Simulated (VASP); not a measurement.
# MgSe (F-43m) in VASP: a series of runs, part 2 of 2

VASP 6.6.1. Earlier steps stand in the parts before.

### Step 4. Density of states, PBE

The input, POSCAR:

```
MgSe                                    
1.0
    4.2533273998      0.0000000000      0.0000000000
   -2.1266636949      3.6834895783      0.0000000000
    0.0000000000      0.0000000000      6.8678497098
  Mg              Se            
     2     2
Direct
     0.6666666699999979    0.3333333300000021    0.4983163372601032
     0.3333333300000021    0.6666666699999979    0.9983163372601032
     0.6666666699999979    0.3333333300000021    0.8768464927398976
     0.3333333300000021    0.6666666699999979    0.3768464927398976
```

The input, INCAR.step1:

```
SYSTEM = MgSe
  PREC = Accurate
  ENCUT = 520
  EDIFF = 1E-7
  ISMEAR = 0
  SIGMA = 0.03
  LREAL = .False.
  LASPH = .True.
  NELM = 60
  ALGO = Normal
  ISIF = 2
  LWAVE = .False.
  LCHARG = .True.
  GGA = PE
  NBANDS = 16
```

The input, KPOINTS.step1:

```
regular mesh
0
Gamma
  7 7 4
  0 0 0
```

The input, INCAR.step2:

```
SYSTEM = MgSe
  PREC = Accurate
  ENCUT = 520
  EDIFF = 1E-7
  ISMEAR = -5
  SIGMA = 0.03
  LREAL = .False.
  LASPH = .True.
  NELM = 60
  ALGO = Normal
  ISIF = 2
  LWAVE = .False.
  LCHARG = .False.
  GGA = PE
  LORBIT = 11
  NBANDS = 16
  NEDOS = 1001
  ICHARG = 11
```

The input, KPOINTS.step2:

```
regular mesh
0
Gamma
  11 11 6
  0 0 0
```

Potentials or basis: VASP PAW PBE potentials, release 64 (Mg, Se).

Started as:

```sh
$ cat potpaw_PBE.64/Mg/POTCAR potpaw_PBE.64/Se/POTCAR > POTCAR
$ cp INCAR.step1 INCAR
$ cp KPOINTS.step1 KPOINTS
$ mpirun -np 1 vasp_std > vasp.out
$ cp INCAR.step2 INCAR
$ cp KPOINTS.step2 KPOINTS
$ mpirun -np 1 vasp_std > vasp.out
```

OUTCAR:

```text
SYSTEM = MgSe
   PREC = Accurate
   ENCUT = 520
   EDIFF = 1E-7
   ISMEAR = -5
   LREAL = .False.
   LASPH = .True.
   NELM = 60
   ISIF = 2
   GGA = PE
   LORBIT = 11
   ICHARG = 11

 ion  position               nearest neighbor table
   1  0.667  0.333  0.498-   4 2.59   4 2.59   4 2.59   3 2.60
   2  0.333  0.667  0.998-   3 2.59   3 2.59   3 2.59   4 2.60
   3  0.667  0.333  0.877-   2 2.59   2 2.59   2 2.59   1 2.60
   4  0.333  0.667  0.377-   1 2.59   1 2.59   1 2.59   2 2.60

  LATTYP: Found a hexagonal cell.
 ALAT       =     4.2533273998
 C/A-ratio  =     1.6147004602

  Lattice vectors:

 A1 = (   4.2533273998,   0.0000000000,   0.0000000000)
 A2 = (  -2.1266636949,   3.6834895783,   0.0000000000)
 A3 = (   0.0000000000,   0.0000000000,   6.8678497098)

Analysis of symmetry for initial positions (statically):
=====================================================================
 Subroutine PRICEL returns:
 Original cell was already a primitive cell.

 Routine SETGRP: Setting up the symmetry group for a
 hexagonal supercell.
[... 190 lines left out ...]
      6       0.5359      2.00000
[... 433 lines left out ...]
      3      -2.1332      2.00000
      4      -1.1440      2.00000
      5      -0.9383      2.00000
      6      -0.2694      2.00000
[... 8 lines left out ...]
     15       8.6888      0.00000
     16       8.9149      0.00000

 [... further k-points ...]

------------------------ aborting loop because EDIFF is reached ----------------------------------------

  FORCE on cell =-STRESS in cart. coord.  units (eV):
  Direction    XX          YY          ZZ          XY          YZ          ZX
  --------------------------------------------------------------------------------------
  -------------------------------------------------------------------------------------
  Total        0.0047971      0.0047971     -0.0131001      0.0000000      0.0000000      0.0000000
  in kB        0.0714307      0.0714307     -0.1950640      0.0000000      0.0000000      0.0000000
  external PRESSURE =      -0.0174009 kB  Pullay stress =       0.0000000 kB

 VOLUME and BASIS-vectors are now :
 -----------------------------------------------------------------------------
  energy-cutoff  :      520.00
  volume of cell :      107.60
      direct lattice vectors                 reciprocal lattice vectors
     4.253327400  0.000000000  0.000000000     0.235110046  0.135740848  0.000000000
    -2.126663695  3.683489578  0.000000000     0.000000000  0.271481697  0.000000000
     0.000000000  0.000000000  6.867849710     0.000000000  0.000000000  0.145605982

 POSITION                                       TOTAL-FORCE (eV/Angst)
 -----------------------------------------------------------------------------------
      2.12666      1.22783      3.42236         0.000000     -0.000000     -0.003625
     -0.00000      2.45566      6.85629         0.000000     -0.000000     -0.003625
      2.12666      1.22783      6.02205        -0.000000      0.000000      0.003625
     -0.00000      2.45566      2.58813        -0.000000      0.000000      0.003625
 -----------------------------------------------------------------------------------
    total drift:                               -0.000008      0.000004     -0.000119

  FREE ENERGIE OF THE ION-ELECTRON SYSTEM (eV)
  ---------------------------------------------------
  free  energy   TOTEN  =       -15.0595193249 eV

  energy  without entropy=      -15.0595193249  energy(sigma->0) =      -15.05951932

 total charge

# of ion       s       p       d       tot
------------------------------------------
    1        0.166   0.131   0.030   0.327
    2        0.166   0.131   0.030   0.327
    3        1.427   2.499   0.008   3.934
    4        1.427   2.499   0.008   3.934
--------------------------------------------------
tot          3.187   5.261   0.076   8.524
```

Run time: 60 s. Hardware: 1 thread of AMD EPYC 9R45 (Zen 5), shared host; peak memory 0.24 GiB.

Results:

* Valence electrons inside the program's atomic spheres: Mg 0.33; Se 3.93

States per cell in windows of 1 eV (zero at the valence-band top; states under -8 eV left out):
| from (eV) | total | Se3_p | Se4_p | Mg1_s | Mg2_s | Mg1_p | Mg2_p |
| --- | --- | --- | --- | --- | --- | --- | --- |
| -8.0 | 0.00 | 0.00 | 0.00 | 0.00 | 0.00 | 0.00 | 0.00 |
| -7.0 | 0.00 | 0.00 | 0.00 | 0.00 | 0.00 | 0.00 | 0.00 |
| -6.0 | 0.00 | 0.00 | 0.00 | 0.00 | 0.00 | 0.00 | 0.00 |
| -5.0 | 0.00 | 0.00 | 0.00 | 0.00 | 0.00 | 0.00 | 0.00 |
| -4.0 | 0.10 | 0.01 | 0.01 | 0.00 | 0.00 | 0.00 | 0.00 |
| -3.0 | 3.54 | 0.58 | 0.58 | 0.12 | 0.12 | 0.02 | 0.02 |
| -2.0 | 3.52 | 0.72 | 0.72 | 0.03 | 0.03 | 0.05 | 0.05 |
| -1.0 | 4.83 | 1.18 | 1.18 | 0.01 | 0.01 | 0.06 | 0.06 |
| 0.0 | 0.00 | 0.00 | 0.00 | 0.00 | 0.00 | 0.00 | 0.00 |
| 1.0 | 0.00 | 0.00 | 0.00 | 0.00 | 0.00 | 0.00 | 0.00 |
| 2.0 | 0.01 | 0.00 | 0.00 | 0.00 | 0.00 | 0.00 | 0.00 |
| 3.0 | 0.19 | 0.01 | 0.01 | 0.01 | 0.01 | 0.00 | 0.00 |
| 4.0 | 3.00 | 0.09 | 0.09 | 0.10 | 0.10 | 0.05 | 0.05 |
| 5.0 | 2.45 | 0.11 | 0.11 | 0.09 | 0.09 | 0.04 | 0.04 |
| 6.0 | 2.80 | 0.13 | 0.13 | 0.08 | 0.08 | 0.07 | 0.07 |
| 7.0 | 3.75 | 0.18 | 0.18 | 0.05 | 0.05 | 0.13 | 0.13 |

### Step 5. Density of states, PBE

The input, POSCAR:

```
MgSe                                    
1.0
    3.8733595109     -0.0000000000     -0.0000000000
   -1.9366797555      3.3544277315      0.0000000000
    0.0000000000      0.0000000000      6.4444556264
  Mg              Se            
     2     2
Direct
     0.0000000000000000    0.0000000000000000    0.0000000000000000
     0.0000000000000000    0.0000000000000000    0.5000000000000000
     0.3333333300000021    0.6666666699999979    0.2500000000000000
     0.6666666699999979    0.3333333300000021    0.7500000000000000
```

INCAR.step1 is that of step 4.

KPOINTS.step1 is that of step 4.

INCAR.step2 is that of step 4.

KPOINTS.step2 is that of step 4.

Started as:

```sh
$ cat potpaw_PBE.64/Mg/POTCAR potpaw_PBE.64/Se/POTCAR > POTCAR
$ cp INCAR.step1 INCAR
$ cp KPOINTS.step1 KPOINTS
$ mpirun -np 1 vasp_std > vasp.out
$ cp INCAR.step2 INCAR
$ cp KPOINTS.step2 KPOINTS
$ mpirun -np 1 vasp_std > vasp.out
```

Run time: 44 s. Hardware: 1 thread of AMD EPYC 9R45 (Zen 5), shared host; peak memory 0.21 GiB.

The run converged. Its results:

```
Valence electrons inside the program's atomic spheres : Mg 0.29; Se 3.92
```

Levels at points of the mesh, in eV from the valence-band top:
```
           k point  band 4  band 5  band 6  band 7  band 8  band 9  band 10  band 11  band 12  band 13
(0.00, 0.00, 0.00)   -0.46   -0.46   -0.10    0.00    0.00    2.25     3.79     6.35     7.01     7.01
(0.00, 0.00, 0.50)   -3.00   -0.23   -0.23   -0.23   -0.23    3.78     3.78     6.77     6.77     6.77
```

States per cell in windows of 0.5 eV (zero at the valence-band top; states under -8 eV left out):
| from (eV) | total | Se3_p | Se4_p | Mg1_s | Mg2_s | Mg1_p | Mg2_p |
| --- | --- | --- | --- | --- | --- | --- | --- |
| -8.0 | 0.00 | 0.00 | 0.00 | 0.00 | 0.00 | 0.00 | 0.00 |
| -7.5 | 0.00 | 0.00 | 0.00 | 0.00 | 0.00 | 0.00 | 0.00 |
| -7.0 | 0.00 | 0.00 | 0.00 | 0.00 | 0.00 | 0.00 | 0.00 |
| -6.5 | 0.00 | 0.00 | 0.00 | 0.00 | 0.00 | 0.00 | 0.00 |
| -6.0 | 0.00 | 0.00 | 0.00 | 0.00 | 0.00 | 0.00 | 0.00 |
| -5.5 | 0.00 | 0.00 | 0.00 | 0.00 | 0.00 | 0.00 | 0.00 |
| -5.0 | 0.11 | 0.02 | 0.02 | 0.00 | 0.00 | 0.00 | 0.00 |
| -4.5 | 1.20 | 0.18 | 0.18 | 0.04 | 0.04 | 0.01 | 0.01 |
| -4.0 | 1.50 | 0.24 | 0.24 | 0.04 | 0.04 | 0.01 | 0.01 |
| -3.5 | 0.88 | 0.15 | 0.15 | 0.02 | 0.02 | 0.01 | 0.01 |
| -3.0 | 1.07 | 0.20 | 0.20 | 0.01 | 0.01 | 0.02 | 0.02 |
| -2.5 | 1.13 | 0.22 | 0.22 | 0.01 | 0.01 | 0.02 | 0.02 |
| -2.0 | 1.49 | 0.32 | 0.32 | 0.01 | 0.01 | 0.02 | 0.02 |
| -1.5 | 1.72 | 0.40 | 0.40 | 0.00 | 0.00 | 0.02 | 0.02 |
| -1.0 | 2.22 | 0.57 | 0.57 | 0.00 | 0.00 | 0.01 | 0.01 |
| -0.5 | 0.70 | 0.19 | 0.19 | 0.00 | 0.00 | 0.00 | 0.00 |
| 0.0 | 0.00 | 0.00 | 0.00 | 0.00 | 0.00 | 0.00 | 0.00 |
| 0.5 | 0.00 | 0.00 | 0.00 | 0.00 | 0.00 | 0.00 | 0.00 |
| 1.0 | 0.00 | 0.00 | 0.00 | 0.00 | 0.00 | 0.00 | 0.00 |
| 1.5 | 0.00 | 0.00 | 0.00 | 0.00 | 0.00 | 0.00 | 0.00 |
| 2.0 | 0.00 | 0.00 | 0.00 | 0.00 | 0.00 | 0.00 | 0.00 |
| 2.5 | 0.11 | 0.00 | 0.00 | 0.01 | 0.01 | 0.00 | 0.00 |
| 3.0 | 0.68 | 0.02 | 0.02 | 0.06 | 0.06 | 0.01 | 0.01 |
| 3.5 | 1.01 | 0.04 | 0.04 | 0.08 | 0.08 | 0.01 | 0.01 |
| 4.0 | 1.13 | 0.05 | 0.05 | 0.07 | 0.07 | 0.02 | 0.02 |
| 4.5 | 1.07 | 0.04 | 0.04 | 0.04 | 0.04 | 0.03 | 0.03 |
| 5.0 | 1.15 | 0.05 | 0.05 | 0.03 | 0.03 | 0.03 | 0.03 |
| 5.5 | 1.08 | 0.05 | 0.05 | 0.02 | 0.02 | 0.03 | 0.03 |
| 6.0 | 1.66 | 0.08 | 0.08 | 0.03 | 0.03 | 0.06 | 0.06 |
| 6.5 | 1.43 | 0.06 | 0.06 | 0.01 | 0.01 | 0.06 | 0.06 |
| 7.0 | 1.34 | 0.07 | 0.07 | 0.01 | 0.01 | 0.06 | 0.06 |
| 7.5 | 1.33 | 0.08 | 0.08 | 0.01 | 0.01 | 0.06 | 0.06 |
